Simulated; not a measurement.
**Ta2O5 (Pmmm): a band-gap study from PBE to G0W0 at the band limit**

Aim: a best estimate of the quasiparticle gap of Ta2O5 (Pmmm), with each correction and its cost laid out.

Calculated with an electronic-structure code; density functionals, hybrids, G0W0, plane waves, PAW.

**1. The starting structure**

It takes space group Pmmm (No. 47, orthorhombic). The conventional cell has a = 3.677 Å, b = 3.897 Å, c = 6.217 Å, α = 90.00°, β = 90.00°, γ = 90.00°. Nearest to Ta lie 6 O at 1.95 to 2.15 Å. Nearest to Ta lie 6 O at 1.84 to 2.00 Å. Nearest to O lie 3 Ta at 2.00 to 2.15 Å. Nearest to O lie 2 Ta at 1.95 Å. Nearest to O lie 2 Ta at 1.84 Å. Nearest to O lie 2 Ta at 1.95 Å. Farther neighbours and most contacts between anions are not listed.

Geometry: measured cell, ions relaxed with PBE. The runs that relaxed it are not among those shown. Spin-orbit coupling is left out unless a step names it.

**2. PBE bands**

The cheap functional maps the bands first; the places of the edges decide which points the dearer methods must see.

This step: DFT, PBE, plane waves, PAW; PAW set soft_1.

The input, input.yaml:

```yaml
crystal:
  lattice:
    - [3.677, 0.0, 0.0]
    - [0.0, 3.897, 0.0]
    - [0.0, 0.0, 6.217]
  atoms:
    - { symbol: Ta, position: [0.5, 0.0, 0.5] }
    - { symbol: Ta, position: [0.0, 0.0, 0.0] }
    - { symbol: O, position: [0.0, 0.0, 0.3220028454] }
    - { symbol: O, position: [0.0, 0.0, 0.6779971546] }
    - { symbol: O, position: [0.5, 0.5, 0.5] }
    - { symbol: O, position: [0.5, 0.0, 0.0] }
    - { symbol: O, position: [0.0, 0.5, 0.0] }
kpoints:
  mp_grid: { grid: [6, 6, 4] }
  band_path:
    path:
      - [[0.0, 0.0, 0.0], [0.5, 0.0, 0.0], [0.5, 0.5, 0.0], [0.0, 0.5, 0.0], [0.0, 0.0, 0.0], [0.0, 0.0, 0.5], [0.5, 0.0, 0.5], [0.5, 0.5, 0.5], [0.0, 0.5, 0.5], [0.0, 0.0, 0.5]]
      - [[0.5, 0.0, 0.0], [0.5, 0.0, 0.5]]
      - [[0.0, 0.5, 0.0], [0.0, 0.5, 0.5]]
      - [[0.5, 0.5, 0.0], [0.5, 0.5, 0.5]]
    npoints: 10
hamiltonian:
  xc: pbe
  pseudopotentials: { kind: paw, paw: { folder: soft_1 } }
scf:
  occupations: { method: fermi_dirac, width: 0.02 }
  n_extra_bands: 6
output:
  eigenvalues: true
  write_density: true
  write_potential: true
  elf: true
  volumetric_format: npy
```

Run with:

```sh
dft run input.yaml --threads 4 --pin off --max-ram 138240MiB --backend cuda --events-out ev --progress --plain --runs-dir out --devices 1 --max-vram 26GiB
```

Numbers of over 12 decimals in the logs are rounded to 6 here.

The log of the run:

```text
scf.n_extra_bands = 6 over 28 filled bands (N_el = 56.0): the run solves 34 bands
GPUs: using 1 of 1 available (devices: 1).
Engine: dft, x86_64-unknown-linux-gnu
Pseudopotentials: kind: paw
Pseudopotential: Ta, paw, valence charge 13, recommended cutoff 420 eV (normal), soft_1/Ta.paw
Pseudopotential: O, paw, valence charge 6, recommended cutoff 420 eV (normal), soft_1/O.paw
Functional definition: PBE
  parameter kappa = 0.804
  parameter beta = 0.066725
  exchange = pbe_x(kappa = kappa, mu = beta*pi^2/3)
  correlation = pbe_c(beta = beta)
device memory: the entry about to start is reckoned to put 2.5 GiB on a device that reports 54.3 GiB free (of which the cap on the GPU budget leaves the run 26.0 GiB)
GPU FFT provider: cuFFT
GPU libraries: cuBLAS 13.8.2, cuFFT 12.4.0, cuSOLVER 12.3.4
Crystal: 7 atoms, lattice volume = 89.085 Å³
Basis set: ecut = 420 eV, 1749 PW (Γ)
Bands: 34, of which v1, the nominal top of the filled ones, is band 28 counted from 1 (27 counted from 0)
Symmetry: 8 space group operations
Space group: Pmmm (ITA 47), of the structure as read, at distance tolerance 4.5e-5 Å
k-points: 48 of 144
Non-local potential: Ta, projectors of the file, l = 0: 3, l = 1: 2, l = 2: 2, l = 3: 1
Non-local potential: O, projectors of the file, l = 0: 2, l = 1: 2, l = 2: 1
PAW form: soft (Blöchl's): semilocal exchange-correlation on the pseudo side does not see the compensation charge
PAW one-centre angular grid: Ta, 590 points (default); XC on 64 Gauss nodes
PAW one-centre angular grid: O, 110 points (default); XC on 64 Gauss nodes
Initial density: superposition of atomic densities (chi_scale 0.1, normalization cell, long waves kept (reshape's long-wave potential 0.02 eV rms))
Initial wavefunctions: pseudopotential atomic-orbital guess
GPU buffer pool allocated for 30375 grid points (all kernels)
GPU transforms: local potential and band sums: pruned to the plane-wave sphere, on 25×27×45
Functional: x = pbe(κ = 0.804, μ = 0.219515), c = pbe(β = 0.066725)
SCF iter   1: F=—  HF=-22710.209896 eV  |F-HF|=—  |Δ(HF+E_count)|=         —  Δρ=8.35e-2  dr2=6.43e0  ethr=3.10e-3  ⟨swp⟩=6.0  Hψ=6079  notcnv=0
preconditioner: auto → Resta (q_TF=auto, 2.525 Å⁻¹)  ε∞=6.0  [insulator: Δε(μ)=2.793 eV  Ē_g=11.183 eV  σ=0.020 eV  W_gap=1.00  n_scr=20 (ndim 8)  ℏωp=24.9 eV  f_vac=0.012  D(μ)=0.00/eV (n_scr^D=0)  ε∞_Penn≈6.0]
SCF iter   2: F=—  HF=-22708.998632 eV  |F-HF|=—  |Δ(HF+E_count)|=    1.21e0  Δρ=4.09e-2  dr2=1.07e0  ethr=3.10e-3  ⟨swp⟩=2.1  Hψ=3187  notcnv=0  defer=72
SCF iter   3: F=—  HF=-22708.840965 eV  |F-HF|=—  |Δ(HF+E_count)|=   1.58e-1  Δρ=1.95e-2  dr2=3.60e-1  ethr=1.91e-3  ⟨swp⟩=2.2  Hψ=2276  notcnv=0  defer=24
SCF iter   4: F=—  HF=-22708.800897 eV  |F-HF|=—  |Δ(HF+E_count)|=   4.01e-2  Δρ=6.19e-3  dr2=3.40e-2  ethr=6.43e-4  ⟨swp⟩=2.2  Hψ=2855  notcnv=0  defer=24
SCF iter   5: F=—  HF=-22708.801989 eV  |F-HF|=—  |Δ(HF+E_count)|=   1.09e-3  Δρ=3.13e-3  dr2=7.11e-3  ethr=6.08e-5  ⟨swp⟩=2.1  Hψ=3050  notcnv=0  defer=24
SCF iter   6: F=—  HF=-22708.804605 eV  |F-HF|=—  |Δ(HF+E_count)|=   2.62e-3  Δρ=8.25e-4  dr2=7.85e-4  ethr=1.27e-5  ⟨swp⟩=2.0  Hψ=2743  notcnv=0  defer=24
SCF iter   7: F=—  HF=-22708.805482 eV  |F-HF|=—  |Δ(HF+E_count)|=   8.77e-4  Δρ=7.38e-4  dr2=3.99e-4  ethr=1.40e-6  ⟨swp⟩=2.0  Hψ=2528  notcnv=0  defer=24
SCF iter   8: F=—  HF=-22708.805432 eV  |F-HF|=—  |Δ(HF+E_count)|=   5.01e-5  Δρ=1.28e-4  dr2=1.47e-5  ethr=7.12e-7  ⟨swp⟩=2.0  Hψ=2465  notcnv=0  defer=24
SCF iter   9: F=—  HF=-22708.805451 eV  |F-HF|=—  |Δ(HF+E_count)|=   1.89e-5  Δρ=4.08e-5  dr2=1.83e-6  ethr=2.63e-8  ⟨swp⟩=2.0  Hψ=2537  notcnv=0  defer=24
SCF iter  10: F=—  HF=-22708.805452 eV  |F-HF|=—  |Δ(HF+E_count)|=   1.81e-6  Δρ=3.47e-5  dr2=8.75e-7  ethr=3.26e-9  ⟨swp⟩=2.0  Hψ=2496  notcnv=0  defer=24
SCF iter  11: F=-22708.805452 eV  HF=-22708.805452 eV  |F-HF|=1.42e-8  |Δ(HF+E_count)|=   8.85e-8  Δρ=9.59e-6  dr2=7.12e-8  ethr=1.79e-10  ⟨swp⟩=3.9  Hψ=4671  notcnv=0
SCF 1 converged in 11 iterations: F = -22708.805452 eV  dr2 = 7.12e-8
[...]
device memory: the entry about to start is reckoned to put 4.6 GiB on a device that reports 54.3 GiB free (of which the cap on the GPU budget leaves the run 26.0 GiB)
NSCF: frozen V_eff on 124 k-points, pencils in batches of 32, up to order 152
SCF converged after 11 iterations
Free energy (F): -22708.805452 eV
Harris-Foulkes:  -22708.805452 eV  (|F-HF|=1.42e-8)
Internal energy: -22708.805447 eV  (E = F + TS)
E sigma→0 (E₀):  -22708.805450 eV
Entropy (-TS):   -0.000005 eV (-0.001 meV/atom)
Fermi energy:    9.296115 eV
--- Per-component energies (eV) ---
  E_band       = -478.509468
  E_kinetic    = 1617.429001
  E_local      = -3723.512935  (includes V_loc(G=0)·N_el)
  E_nonlocal   = 244.846325
  E_hartree    = 1362.704625
  E_xc         = -995.939849
  E_vxc        = -917.863054  (∫ρ·V_xc dr)
  E_paw        = -17424.867559  (= ΣΔE_a)
  E_vpaw       = -424.823195  (= ΣTr[D̂ρ^β])
  E_aug_tail   = 0.004040  (compensation charges beyond the density's cutoff)
  E_ewald      = -3789.469097
  E_smearing   = -0.000005  (= −TS)
  E_closure    = -0.000000  (closes the sum)
  Σ components = -22708.805452   (vs F -22708.805452, Δ=0.00e0)
--- Band table (eV; the first three rows and the last of 48) ---
  k-point 0: bands = [... 24 lower, 7.6114, 8.2794, 8.2802, 8.4760, 9.6025, 10.0092, 10.3854, 11.3749, ... 2 higher]
  k-point 1: bands = [... 24 lower, 7.1248, 7.9662, 8.2671, 8.4740, 10.0177, 10.0386, 10.5188, 11.5411, ... 2 higher]
  k-point 2: bands = [... 24 lower, 7.0762, 7.8621, 8.2559, 8.4719, 10.0264, 10.4768, 10.6735, 11.5269, ... 2 higher]
  k-point 47: bands = [... 24 lower, 5.9921, 6.6601, 8.2273, 9.1301, 10.1156, 12.3992, 12.5600, 13.4083, ... 2 higher]
```

Wall time 14 s (1 × NVIDIA H100 80GB HBM3 (shared by 3 runs) with 4 threads of AMD EPYC 7R13 (Zen 3), shared host); peak memory 0.95 GiB; 5.4 s of CPU time.

Reading the cycles: dr2 is the Hartree energy of the density residual (eV), the measure of convergence; HF is the Harris–Foulkes estimate of the energy, which meets the free energy F at convergence.

This step gave:

* filled bands: 28
* gap: 0.3116 eV
* valence top at: R
* conduction bottom at: X
* least direct gap: 0.4340 eV

The gap is indirect, with the least direct gap 0.12 eV higher.

Electronic bands along the path, in eV, zero at the top of the highest nominally filled band:

```csv
point,band 25,band 26,band 27,band 28,band 29,band 30,band 31,band 32
Γ,-1.52,-0.85,-0.85,-0.65,0.47,0.88,1.26,2.24
halfway,-1.95,-1.20,-1.13,-0.92,0.78,0.82,1.79,3.64
X,-2.14,-1.54,-1.22,-1.13,0.31,0.38,2.53,3.43
halfway,-2.19,-1.96,-0.89,-0.61,0.42,1.96,3.31,3.42
S,-2.15,-1.65,-0.84,0.00,0.43,3.39,3.45,4.38
halfway,-2.17,-1.65,-0.82,-0.58,0.87,3.59,4.01,4.02
Y,-2.45,-1.75,-1.24,-0.78,0.71,2.30,3.78,3.82
halfway,-2.10,-1.49,-1.31,-0.96,0.62,2.27,2.43,2.55
Γ,-1.52,-0.85,-0.85,-0.65,0.47,0.88,1.26,2.24
halfway,-2.01,-1.16,-0.86,-0.66,0.89,0.91,1.39,2.41
Z,-2.05,-1.27,-0.87,-0.66,0.90,1.35,1.54,2.40
halfway,-2.42,-1.24,-1.16,-1.09,1.01,1.29,1.34,3.71
U,-2.35,-1.43,-1.15,-1.07,0.38,0.90,1.59,3.19
halfway,-2.61,-2.25,-1.33,-0.58,0.95,2.01,3.04,3.23
R,-3.14,-2.47,-0.90,0.00,0.99,3.27,3.43,4.28
halfway,-2.79,-2.07,-1.10,-0.57,1.45,3.62,4.00,4.05
T,-2.47,-1.81,-1.72,-1.39,1.53,3.00,3.78,3.84
halfway,-2.16,-1.85,-1.51,-1.26,1.46,2.42,2.56,3.00
Z,-2.05,-1.27,-0.87,-0.66,0.90,1.35,1.54,2.40
jump to X,-2.14,-1.54,-1.22,-1.13,0.31,0.38,2.53,3.43
halfway,-2.38,-1.48,-1.16,-1.15,0.35,0.65,2.02,3.29
U,-2.35,-1.43,-1.15,-1.07,0.38,0.90,1.59,3.19
jump to Y,-2.45,-1.75,-1.24,-0.78,0.71,2.30,3.78,3.82
halfway,-2.33,-2.14,-1.78,-0.97,1.12,2.64,3.78,3.83
T,-2.47,-1.81,-1.72,-1.39,1.53,3.00,3.78,3.84
jump to S,-2.15,-1.65,-0.84,0.00,0.43,3.39,3.45,4.38
```

Valence density in the ac plane at fractional y = 0.000, with atoms of Ta and O within 0.2 Å of it. It is the smooth field of the valence electrons, not physical close to the nuclei.

Values in e/Å³, 23 rows by 14 columns, each cell a mean:
```
4.3 4.6 3.3 1.4 1.2 2.7 5.4 6.4 4.6 2.2 1.1 1.8 3.8 4.6
4.2 3.5 2.0 0.8 0.7 1.4 2.5 2.9 2.2 1.1 0.7 1.0 2.4 3.7
1.9 1.5 0.8 0.4 0.3 0.5 0.8 0.9 0.7 0.5 0.3 0.4 0.9 1.6
0.9 0.7 0.4 0.2 0.2 0.2 0.2 0.3 0.2 0.2 0.2 0.3 0.5 0.8
1.5 1.1 0.6 0.3 0.2 0.1 0.1 0.1 0.1 0.1 0.2 0.4 0.7 1.2
4.4 3.0 1.4 0.5 0.2 0.1 0.1 0.1 0.1 0.1 0.2 0.7 1.7 3.4
7.5 5.2 2.2 0.7 0.3 0.2 0.1 0.1 0.1 0.2 0.3 1.0 2.8 5.8
7.7 5.4 2.4 0.8 0.4 0.4 0.5 0.5 0.4 0.4 0.5 1.1 3.0 6.1
4.3 3.1 1.5 0.7 0.7 1.2 2.0 2.3 1.8 1.0 0.6 0.9 1.9 3.5
1.6 1.2 0.8 0.6 1.2 2.7 4.1 4.3 3.8 2.3 1.0 0.6 0.9 1.3
0.5 0.4 0.4 0.6 1.7 4.0 4.4 4.0 4.6 3.4 1.4 0.5 0.4 0.4
0.4 0.4 0.3 0.6 1.8 4.1 4.3 3.7 4.5 3.5 1.4 0.4 0.3 0.4
1.0 0.8 0.6 0.6 1.4 3.3 4.5 4.6 4.3 2.7 1.1 0.5 0.6 0.9
3.5 2.6 1.3 0.7 0.8 1.5 2.5 2.8 2.3 1.2 0.7 0.8 1.6 2.9
6.9 4.8 2.2 0.8 0.5 0.5 0.8 0.8 0.7 0.5 0.5 1.1 2.7 5.5
7.9 5.5 2.4 0.7 0.3 0.2 0.2 0.2 0.2 0.2 0.4 1.1 3.0 6.2
5.2 3.6 1.6 0.5 0.2 0.1 0.1 0.1 0.1 0.1 0.3 0.8 2.0 4.1
2.2 1.6 0.8 0.3 0.2 0.1 0.1 0.1 0.1 0.1 0.2 0.4 1.0 1.8
0.9 0.7 0.4 0.2 0.2 0.2 0.2 0.2 0.2 0.2 0.2 0.3 0.5 0.8
1.4 1.0 0.6 0.3 0.3 0.4 0.5 0.6 0.5 0.3 0.3 0.3 0.7 1.1
3.6 2.9 1.6 0.6 0.6 1.1 1.8 2.1 1.6 0.9 0.6 0.8 1.9 3.1
4.5 4.5 3.1 1.2 1.1 2.4 4.7 5.5 4.0 1.9 1.0 1.7 3.5 4.6
3.5 4.5 3.8 1.6 1.5 3.5 7.0 8.2 6.0 2.7 1.3 2.2 4.2 4.3
```
Columns run along a (3.7 Å), rows up along c (6.2 Å). Atoms in or near the plane, at fractional coordinates: Ta at (0.50, 0.50), Ta at (0.00, 0.00), O at (0.00, 0.32), O at (0.00, 0.68), O at (0.50, 0.00).

ELF in the ac plane at fractional y = 0.000, with atoms of Ta and O within 0.2 Å of it. It is the smooth field of the valence electrons, not physical close to the nuclei.

Values, 23 rows by 14 columns, each cell a mean:
```
0.32 0.59 0.72 0.37 0.49 0.78 0.64 0.52 0.71 0.75 0.38 0.48 0.73 0.52
0.72 0.74 0.60 0.24 0.41 0.76 0.77 0.75 0.79 0.70 0.31 0.32 0.66 0.74
0.56 0.48 0.26 0.11 0.27 0.59 0.72 0.73 0.70 0.52 0.20 0.13 0.32 0.50
0.33 0.29 0.19 0.11 0.12 0.27 0.43 0.48 0.39 0.22 0.10 0.13 0.22 0.30
0.72 0.68 0.55 0.29 0.13 0.10 0.15 0.18 0.14 0.09 0.15 0.37 0.59 0.69
0.73 0.77 0.76 0.56 0.29 0.10 0.05 0.04 0.06 0.13 0.34 0.65 0.77 0.76
0.42 0.62 0.77 0.67 0.37 0.11 0.04 0.03 0.05 0.16 0.45 0.73 0.75 0.57
0.40 0.62 0.79 0.66 0.31 0.16 0.21 0.25 0.19 0.16 0.38 0.74 0.77 0.56
0.72 0.78 0.79 0.48 0.27 0.48 0.68 0.70 0.64 0.41 0.27 0.61 0.80 0.77
0.74 0.72 0.58 0.27 0.42 0.73 0.74 0.69 0.76 0.67 0.34 0.34 0.63 0.73
0.27 0.26 0.19 0.18 0.55 0.73 0.39 0.18 0.52 0.74 0.46 0.13 0.21 0.27
0.18 0.18 0.14 0.18 0.56 0.72 0.32 0.10 0.46 0.74 0.47 0.11 0.15 0.19
0.62 0.59 0.44 0.22 0.48 0.75 0.65 0.55 0.70 0.72 0.38 0.25 0.49 0.61
0.75 0.80 0.77 0.43 0.30 0.56 0.73 0.74 0.70 0.48 0.27 0.56 0.79 0.79
0.49 0.67 0.80 0.62 0.28 0.23 0.36 0.40 0.32 0.21 0.33 0.72 0.79 0.63
0.35 0.59 0.77 0.68 0.37 0.11 0.06 0.06 0.07 0.16 0.44 0.74 0.75 0.53
0.67 0.74 0.76 0.60 0.32 0.11 0.04 0.04 0.05 0.14 0.38 0.68 0.77 0.72
0.80 0.78 0.66 0.39 0.17 0.09 0.09 0.10 0.09 0.09 0.21 0.49 0.70 0.79
0.41 0.36 0.25 0.13 0.10 0.21 0.36 0.40 0.32 0.17 0.10 0.16 0.28 0.38
0.43 0.35 0.18 0.09 0.21 0.50 0.66 0.69 0.63 0.43 0.16 0.10 0.22 0.38
0.74 0.71 0.52 0.19 0.38 0.73 0.78 0.77 0.78 0.66 0.29 0.26 0.59 0.72
0.44 0.64 0.71 0.35 0.47 0.78 0.68 0.59 0.73 0.75 0.37 0.46 0.73 0.59
0.08 0.43 0.72 0.42 0.51 0.78 0.52 0.33 0.63 0.76 0.40 0.53 0.70 0.32
```
Columns run along a (3.7 Å), rows up along c (6.2 Å). Atoms in or near the plane, at fractional coordinates: Ta at (0.50, 0.50), Ta at (0.00, 0.00), O at (0.00, 0.32), O at (0.00, 0.68), O at (0.50, 0.00).

**3. PBE+SOC**

Spin-orbit coupling can split or shift the edges; a non-collinear run measures by how much.

This step: DFT, PBE with spin-orbit coupling, plane waves, PAW; PAW set soft_1.

The input, input.yaml:

```yaml
crystal:
  lattice:
    - [3.677, 0.0, 0.0]
    - [0.0, 3.897, 0.0]
    - [0.0, 0.0, 6.217]
  atoms:
    - { symbol: Ta, position: [0.5, 0.0, 0.5] }
    - { symbol: Ta, position: [0.0, 0.0, 0.0] }
    - { symbol: O, position: [0.0, 0.0, 0.3220028454] }
    - { symbol: O, position: [0.0, 0.0, 0.6779971546] }
    - { symbol: O, position: [0.5, 0.5, 0.5] }
    - { symbol: O, position: [0.5, 0.0, 0.0] }
    - { symbol: O, position: [0.0, 0.5, 0.0] }
kpoints:
  mp_grid: { grid: [6, 6, 4] }
  band_path:
    path:
      - [0.0, 0.0, 0.0]
      - [0.5, 0.0, 0.0]
      - [0.5, 0.5, 0.0]
      - [0.0, 0.5, 0.0]
      - [0.0, 0.0, 0.5]
      - [0.5, 0.0, 0.5]
      - [0.5, 0.5, 0.5]
      - [0.0, 0.5, 0.5]
    npoints: 1
hamiltonian:
  xc: pbe
  pseudopotentials: { kind: paw_fr, paw: { folder: soft_1 } }
scf:
  occupations: { method: fermi_dirac, width: 0.02 }
  n_extra_bands: 12
magnetization:
  noncollinear: true
  spin_orbit: true
output:
  eigenvalues: true
```

The log of the run:

```text
[...]
GPUs: using 1 of 1 available (devices: 1).
[...]
non-collinear run that drives no moment, with spin-orbit: no starting moment large enough to seed its density (crystal.atoms[].spin), no starting occupations that ask for one, no magnetisation constraint and no magnetic field, so the semilocal B_xc is pinned to zero
[...]
GPU FFT provider: cuFFT
[...]
k-point 0: bands = [... 52 lower, 8.3450, 8.3450, 8.4988, 8.4988, 9.5677, 9.5677, 9.9678, 9.9678, ... 8 higher]
  k-point 1: bands = [... 52 lower, 8.2871, 8.2871, 8.4959, 8.4959, 9.9427, 9.9427, 10.0284, 10.0284, ... 8 higher]
  k-point 2: bands = [... 52 lower, 8.2744, 8.2744, 8.4933, 8.4933, 9.9970, 9.9970, 10.3750, 10.3750, ... 8 higher]
  k-point 47: bands = [... 52 lower, 8.2227, 8.2227, 9.1229, 9.1229, 10.0913, 10.0913, 12.3929, 12.3929, ... 8 higher]
[key lines of the parts left out:]
SCF converged after 12 iterations
Magnetization: |M| = 0.0000 μB,  M = (+0.0000, +0.0000, +0.0000) μB
Free energy (F): -22753.931850 eV
Fermi energy:    9.232490 eV
```

Elapsed: 12 s, on 1 × NVIDIA H100 80GB HBM3 (shared by 3 runs) with 4 threads; peak memory 0.95 GiB.

Numbers from this step:

* gap: 0.1920 eV
* valence top at: R
* conduction bottom at: X
* least direct gap: 0.4370 eV

The gap stands −0.12 eV against PBE.

**4. HSE06**

The screened hybrid is the usual rung above semilocal functionals: a quarter of exact exchange, cut off beyond a few ångström.

This step: DFT, HSE06, plane waves, PAW; PAW set soft_1.

input.yaml, the sections that differ from step 3:

```yaml
kpoints:
  mp_grid: { grid: [4, 4, 2] }
  band_path:
    path:
      - [0.0, 0.0, 0.0]
      - [0.5, 0.0, 0.0]
      - [0.5, 0.5, 0.0]
      - [0.0, 0.5, 0.0]
      - [0.0, 0.0, 0.5]
      - [0.5, 0.0, 0.5]
      - [0.5, 0.5, 0.5]
      - [0.0, 0.5, 0.5]
    npoints: 1
hamiltonian:
  xc: hse06
  pseudopotentials: { kind: paw, paw: { folder: soft_1 } }
scf:
  occupations: { method: fixed }
  n_extra_bands: 6
# crystal, output: as in step 3
# magnetization: removed
```

The log of the run:

```text
[...]
GPUs: using 1 of 1 available (devices: 1).
[...]
davidson cushion auto → on  (no smearing: the cushion is to keep the highest requested band from converging to the state above it; pin scf.eigensolver.cushion to override)
[...]
GPU FFT provider: cuFFT
GPU libraries: cuBLAS 13.8.2, cuFFT 12.4.0, cuSOLVER 12.3.4
Crystal: 7 atoms, lattice volume = 89.085 Å³
Basis set: ecut = 420 eV, 1749 PW (Γ)
[...]
Fermi energy:    8.135345 eV
[...]
--- Band table (eV; the first three rows and the last of 18) ---
  k-point 0: bands = [... 24 lower, 6.5532, 7.2167, 7.2940, 7.4343, 9.9581, 10.2362, 10.6343, 11.8115, ... 2 higher]
  k-point 1: bands = [... 24 lower, 5.8043, 6.8847, 7.1985, 7.4295, 10.2549, 10.8675, 10.8910, 11.9252, ... 2 higher]
  k-point 2: bands = [... 24 lower, 5.8446, 6.5299, 6.7521, 7.1602, 10.1228, 11.8430, 11.8920, 12.0537, ... 2 higher]
  k-point 17: bands = [... 24 lower, 4.8426, 5.4405, 7.1950, 8.1353, 10.5533, 12.7234, 13.0655, 13.9525, ... 2 higher]
[key lines of the parts left out:]
Free energy (F): -22708.763565 eV
```

The job ended after 13 s (1 × NVIDIA H100 80GB HBM3 (shared by 3 runs) with 4 threads; peak memory 1.2 GiB; 20 s of CPU time).

This step gave:

```
gap                  : 1.483 eV
valence top at       : R
conduction bottom at : X
least direct gap     : 1.825 eV
```

The gap stands +1.17 eV against PBE.

(Continued in part 2 of 3.)

[Paths, hosts, dates, memory and timing lines, banners, echoed tables and standing remarks are left out of the program output.]

[Logs are printed without paths, hosts, clocks, repeated set-up lines and the standing remarks that a program may print on its own settings, such as how far it seeks lower states.]

[Runs of the session that timed out or met a known fault of the program may be left out.]

[Cells called generated may have been cut or substituted from an entry of the Crystallography Open Database or the Materials Project.]

[Hosts, paths, dates, database ids (printed as entryN), source tags and the programs' standing remarks are cut or masked in the printed files.]
